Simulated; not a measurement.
# NiAgN₂: reading a single point

```
Ag N Ni
1.0
     3.03221    0.00000    0.00000
    -3.03221    5.25195    0.00000
    -1.51611    0.87532    6.18263
Ag N Ni
2 4 2
Cartesian
  0.0000 0.0000 0.0000
  -1.5161 2.6260 0.0000
  -1.5161 2.6260 2.0625
  -3.0322 5.2519 2.0625
  1.5161 0.8753 4.1201
  0.0000 3.5013 4.1201
  0.0000 1.7506 3.0913
  -1.5161 4.3766 3.0913
```

The numbers come from plane-wave PAW DFT: PBE, with U_eff = 2.25 eV on Ni d, V = 1.38 eV between Ni d and N p within 2.437 Å (all-electron-ortho-atomic projectors), collinear spin, 420 eV, 7×7×7 Γ-centred k points, tetrahedron occupations. Nothing was relaxed.

The state carries no moments; the state need not be the lowest.

Stress: The pressure is -14.3 GPa (compression positive), so with the atoms held at these fractions the cell would first shrink; the forces are large, so a full relaxation may end otherwise. The principal stresses -17.1, -16.8, -8.9 GPa differ, so its shape would change too.
Forces: The largest is on N5 (and as large on other atoms): 1.15 eV/Å, components (0.00, 0.00, -1.15). It makes 60° with the line to a nearest neighbour, Ni8 at 2.03 Å.
Electronic structure: It is a metal, with about 6.9 states/eV a cell as the mean within 0.25 eV of the Fermi level, mostly N p (63 %), Ag d (14 %) and Ni d (13 %).
Contacts: N–Ni at 2.03 Å: least valence density 0.61 e/Å³ and ELF 0.34 there. Ag–N at 2.06 Å: least valence density 0.74 e/Å³ and ELF 0.27 there. Both are smooth PAW fields, read partly inside the augmentation spheres.
Charges: Bader charges in e: Ni +1.10, Ag +0.48, N -0.79. In the mean Ni gives up most and N takes most.

Origin: a known structure type with other elements, at an estimated volume, so it need not be a known compound. Caveats: empty levels are not fully converged; the input typed no starting moments; the k mesh is coarse if the cell is a metal; forces and stress under tetrahedra may miss the slope of the energy.

Cost: the run behind this (8 atoms in its input) took 6.8 min on one thread (processor not recorded). The program was a development build.
